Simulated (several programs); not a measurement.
**Many methods on one cell: BaO (wurtzite)**

Wurtzite BaO (no longer in that coordination), relaxed with r2SCAN in the unnamed code, was computed with several methods. Space group P6_3/mmc (No. 194), hexagonal; a = 4.538 Å, c = 5.577 Å in the conventional setting, 24.87 Å³ an atom. Around Ba lie 5 O at 2.62–2.79 Å; around O lie 5 Ba at 2.62–2.79 Å. The structure was generated, not taken from experiment, and needn't be the ground state; spin polarisation is off.

Space group P6_3/mmc (No. 194). a = 4.538 Å, b = 4.538 Å, c = 5.577 Å, α = 90.00°, β = 90.00°, γ = 120.00°
```tsv
atom	site	symmetry	x	y	z
Ba	2d	-6m2	0.3333	0.6667	0.7500
O	2c	-6m2	0.3333	0.6667	0.2500
```

Gaps and times are for a single point on this cell; volume and bulk modulus come from each method's own relaxation or energy curve at fixed shape, which is too stiff where a cell has free coordinates or axes. Times are rough, from shared hosts (Arm Neoverse V1; Arm Neoverse V2), and each method has its own mesh and cell size. A dagger marks a closed or tiny gap in a crystal that DFT finds insulating: a failure of the method or a wrong SCF state. A double dagger marks a value from a curve with shape and coordinates held. PM6 (MOPAC), PM7 (MOPAC), GFN2-xTB (tblite) treat a cluster of cells at its zone centre, which samples few k points: where these miss a band edge, the gap comes out too large for that reason alone. Gaps from k meshes are read at a limited set of points (mesh, symmetry points, PBE's band edges), so each method's own least gap may be somewhat smaller. xTB and the PM methods were fitted mostly to molecules, and can miss a solid's gap by electronvolts. Minimal bases can be far off for gaps. Times of the plane-wave ladder aren't listed, since it ran on unlike processors and cards. GLLB-SC's gap includes the derivative discontinuity. G0W0 is at finite bands, cutoff and mesh. d marks a direct gap, i an indirect one (no mark: not told apart), a dash a value that wasn't computed or didn't pass its checks.

```csv
method,kind,gap (eV),own volume (Å³/atom),bulk modulus (GPa),atoms computed,processor time
light PBE (260 eV and a coarse mesh),light plane-wave,2.23 d,–,–,4,1.7 s
PM7 (MOPAC),semi-empirical,0.00†,–,–,cluster,–
PBE,semilocal,2.28 d,–,–,4,–
GFN2-xTB (tblite),tight binding,0.04†,–,–,cluster,–
PBE/SZV (CP2K),small basis,overlap 0.11†,–,–,4,–
r2SCAN,semilocal,2.53 d,24.87,61‡,4,–
PM6 (MOPAC),semi-empirical,2.71,–,–,cluster,–
PBE/DZVP (CP2K),small basis,2.59 i,26.00‡,56‡,4,–
GLLB-SC (GPAW),model potential,5.18,–,–,4,–
PBE/single zeta (GPAW),small basis,2.18 d,–,–,4,–
G0W0@PBE (210 eV screening cutoff),many-body,3.34,–,–,4,–
```

Against r2SCAN (2.53 eV) and with closed or daggered gaps left aside, the nearest gap at the points sampled is that of PBE/DZVP (CP2K) (+0.06 eV) and the farthest that of GLLB-SC (GPAW) (+2.65 eV). r2SCAN is only a yardstick of convenience: semilocal gaps usually lie below measured ones, which GLLB-SC and hybrids aim to mend.

Runs without a result: GFN1-xTB (tblite) (single point).

Relaxed on its own, the cell leaves this structure with PBE, so no volume is listed.

The runs are scalar-relativistic, without spin-orbit coupling.
